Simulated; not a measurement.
Cu Kα1 powder pattern (kinematic, no thermal factors).
2θ (°) (relative intensity): 18.05 (8), 25.64 (9), 31.54 (100), 36.58 (9), 41.08 (6), 45.20 (4), 52.69 (73), 56.16 (3), 59.49 (2), 62.72 (37), 65.85 (3), 71.90 (2), 77.75 (10), 80.62 (2), 83.47 (1), 86.30 (15), 89.13 (5)

The pattern is computed from a structure relaxed with the program, DFT PBE, scalar-relativistic, plane waves, PAW. No spin polarisation. Its elements are O, Ti, Zr.

Give the structure.

ZrTi$_{3}$O$_{8}$.
Space group Pm-3m (No. 221). a = 4.909 Å, b = 4.909 Å, c = 4.909 Å, α = 90.00°, β = 90.00°, γ = 90.00°
| atom | site | symmetry | x | y | z |
| --- | --- | --- | --- | --- | --- |
| Zr | 1b | m-3m | 0.5000 | 0.5000 | 0.5000 |
| Ti | 3d | 4/mm.m | 0.0000 | 0.0000 | 0.5000 |
| O | 8g | .3m | 0.2451 | 0.2451 | 0.7549 |

A pattern alone doesn't exclude other cells with like lines; this is the one computed.

The cell was found from a structure generator's guess, not taken from experiment.

Wall-clock times with 12 atoms in the input, where recorded: PBE cell relaxation, 21 s; PBE single point, 45 s. They ran on one thread of Intel Xeon at 2.7 GHz. The times give a sense of scale, and aren't a controlled comparison. The hosts were shared, so the times are rough. The program was a development build.
